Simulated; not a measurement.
# Energy, volume and coordination in SnGe

Theory: DFT PBE, scalar-relativistic, plane waves, PAW. All cells share a 420 eV cutoff and Γ-centred k meshes spaced about 0.3 Å⁻¹ or finer (0.25 for metals, 2π included). No spin polarisation.

These are static total energies at zero pressure. Rows are sorted by volume; energies count from the lowest form computed. Coordination counts Ge atoms around Sn (those within 1.25 times the shortest such distance or 1.15 times the sum of covalent radii).

```
row                                 form    source  atoms  coordination  V (Å³/atom)  gap on mesh (eV)  ΔE (meV/atom)
  1                                I-4m2  invented      2          Sn 4         23.8                 0            142
  2                                P2_13  invented      8          Sn 6         24.3                 0            159
  3  anti-nickel arsenide type, P6_3/mmc  invented      4          Sn 6         25.5                 0              ?
  4                wurtzite type, P6_3mc  invented      4          Sn 4         29.9                 0             18
  5                                 R-3m  invented      4          Sn 3         30.1                 0              0
  6                                 Pmma  invented      4          Sn 2         30.1                 0             35
```

The cell of row 3:

```
Sn Ge
1.0
     4.30893    0.00000    0.00000
    -2.15447    3.73164    0.00000
     0.00000    0.00000    6.34269
Sn Ge
2 2
Direct
  0.66667 0.33333 0.75000
  0.33333 0.66667 0.25000
  0.00000 0.00000 0.00000
  0.00000 0.00000 0.50000
```

Question: How far above the lowest form does the open row lie?

Answer: 147 meV/atom, which puts it above row 1 and below row 2. Counting Ge atoms around Sn, row 3 has Sn 6 and the lowest form (row 5) has Sn 3.

An observed structure of this formula, if there is one, may be missing.

For metals, differences of a few meV/atom aren't resolved. The zero gap of R-3m, P6_3mc, Pmma may come from the functional, which often closes small gaps. Cells relaxed within their symmetry can be saddle points. Some types were kept out of the candidates beforehand, so the set may lack a known form.

Wall times, where recorded: PBE cell relaxation (12 runs, 2 to 8 atoms), 16 s to 3.7 min each on one thread; PBE phonon run, 51 min on 3 threads. They ran on Intel Xeon at 2.7 GHz. Launch command of the longest: `dft run input.yaml --threads 3 --pin off --max-ram 7680MiB --backend cpu --events-out ev --progress --plain --runs-dir out`. Each time covers all that its run computed. The hosts were shared, so the times are rough. The program was a development build.
